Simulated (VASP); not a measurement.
Input of a VASP 6.6.1 run:

Contents of INCAR:

```
SYSTEM = VN
PREC = Accurate ; ENCUT = 520
EDIFF = 1E-6 ; ISMEAR = 1
SIGMA = 0.1 ; LREAL = .FALSE.
LASPH = .TRUE. ; NELM = 120
ALGO = Fast ; ISIF = 2
LWAVE = .FALSE. ; LCHARG = .FALSE.
LDIPOL = .TRUE. ; IDIPOL = 3
DIPOL = 0.5 0.5 0.500 ; GGA = PE
IBRION = 2 ; NSW = 90
EDIFFG = -0.01 ; KPAR = 4
```

The input KPOINTS:

```
Automatic mesh
0
G
  13 13 1
  0 0 0
```

POSCAR

```
VN
1.0
    2.9124880100      0.0000000000      0.0000000000
    0.0000000000      2.9124880100      0.0000000000
    0.0000000000      0.0000000000     30.4755200000
V N
9 9
Direct
    0.0000000000      0.0000000000      0.2296925500
    0.5000000000      0.5000000000      0.2972694100
    0.0000000000      0.0000000000      0.3648462800
    0.5000000000      0.5000000000      0.4324231400
    0.0000000000      0.0000000000      0.5000000000
    0.5000000000      0.5000000000      0.5675768600
    0.0000000000      0.0000000000      0.6351537200
    0.5000000000      0.5000000000      0.7027305900
    0.0000000000      0.0000000000      0.7703074500
    0.5000000000      0.5000000000      0.2296925500
    0.0000000000      0.0000000000      0.2972694100
    0.5000000000      0.5000000000      0.3648462800
    0.0000000000      0.0000000000      0.4324231400
    0.5000000000      0.5000000000      0.5000000000
    0.0000000000      0.0000000000      0.5675768600
    0.5000000000      0.5000000000      0.6351537200
    0.0000000000      0.0000000000      0.7027305900
    0.5000000000      0.5000000000      0.7703074500
```

Potentials or basis: VASP PAW PBE potentials, release 64 (V_sv, N).

The run is started by

```sh
$ cat potpaw_PBE.64/V_sv/POTCAR potpaw_PBE.64/N/POTCAR > POTCAR
$ mpirun -np 4 vasp_std > vasp.out
```

Problem. Predict the band gap on the k mesh.

Solution. None (metal or under the smearing width).

Problem. What does it give for the energy gained by relaxing?

Solution. 40.4 meV/atom.

Step by step:
```csv
step,energy change (eV),largest force (eV/Å),pressure (GPa)
1,0.0000,2.4253,-3.06
2,-0.5956,0.5850,-2.44
3,-0.6062,0.7881,-2.26
4,-0.6743,0.3882,-2.56
5,-0.6902,0.2284,-2.77
6,-0.7071,0.2239,-2.86
7,-0.7142,0.2668,-2.94
8,-0.7241,0.1294,-2.82
9,-0.7259,0.0905,-2.73
10,-0.7271,0.0435,-2.76
11,-0.7275,0.0359,-2.79
12,-0.7276,0.0106,-2.81
13,-0.7276,0.0147,-2.82
14,-0.7277,0.0099,-2.82
```

Caveat: the run has no spin polarisation. With open d or f shells a metallic result of PBE can be an artefact of self-interaction; +U or a hybrid may open a gap.

The PBE relaxation behind this (18 atoms in its input) took 31 min of wall time on 4 MPI ranks of Intel Xeon 6975P-C (Granite Rapids). The host was shared, so the time is rough.
